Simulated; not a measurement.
All numbers below come from an electronic-structure code, DFT PBE, scalar-relativistic, plane waves, PAW. Settings: cutoff 420 eV, Γ-centred meshes spaced at most about 0.3 Å⁻¹, and about 0.25 Å⁻¹ or finer for metals (2π included), Gaussian smearing. No spin polarisation.

Temperature and zero-point effects are left out.

Problem. Which of these relaxed structures of Cd2TeSe5 is the lowest in energy?
A.

```xyz
8
Lattice="4.3955 0.0000 0.0000 0.0000 4.6042 0.0000 0.0000 0.0000 14.3884" Properties=species:S:1:pos:R:3 pbc="T T T"
Cd    0.0000    0.0000    0.1701
Cd    2.1977    2.3021    0.0753
Te    0.0000    0.0000    5.3116
Se    0.0000    2.3021    1.7043
Se    2.1977    0.0000   12.9561
Se    2.1977    0.0000    6.6908
Se    2.1977    2.3021    9.0319
Se    0.0000    2.3021   10.1030
```

B.

```xyz
8
Lattice="4.1568 -2.8475 0.0000 4.1568 2.8475 0.0000 -0.6584 0.0000 8.3579" Properties=species:S:1:pos:R:3 pbc="T T T"
Cd    1.7040    0.0000    6.2368
Cd    5.9513    0.0000    2.1211
Te    0.0000    0.0000    0.0000
Se   -0.3292    0.0000    4.1789
Se    4.1568    0.0000    0.0000
Se    3.8276    0.0000    4.1789
Se    1.7062    0.0000    2.3720
Se    5.9490    0.0000    5.9859
```

C.

```xyz
8
Lattice="-3.8502 3.8502 3.4824 3.8502 -3.8502 3.4824 3.8502 3.8502 -3.4824" Properties=species:S:1:pos:R:3 pbc="T T T"
Cd    3.8502    0.0000    1.7412
Cd    0.0000    3.8502    1.7412
Te    0.0000    0.0000    0.0000
Se    5.2880    1.5158    0.0000
Se    2.3344    1.4377    3.4824
Se    1.5158    2.4125    0.0000
Se   -1.4377    2.3344    3.4824
Se    0.0000    0.0000    3.4824
```

Solution. C. The next of these, B, lies 40 meV/atom higher. Forms: C I4/m; B C2/m; A Pmm2. Counting Se atoms around Cd and Te (those within 1.25 times the shortest such distance or 1.15 times the sum of covalent radii; a plus sign parts nearer from farther groups): C has Cd 4, Te 4+2; B has Cd 5, Te 4; A has Cd 4, Te 2. A holds Se–Se chains (shortest 2.44 Å) (bonds between like non-metal atoms; other contacts aren't counted). All come from invented guesses.

No dispersion correction is applied, so the spacing and binding between layers, chains or molecules are poorly described (Pmm2), and this can change margins and order among such cells. Spin–orbit coupling, which can matter for Te, is left out. Cells relaxed within their symmetry can be saddle points. Some candidate types were left out of the draw beforehand, so a known form may be missing.
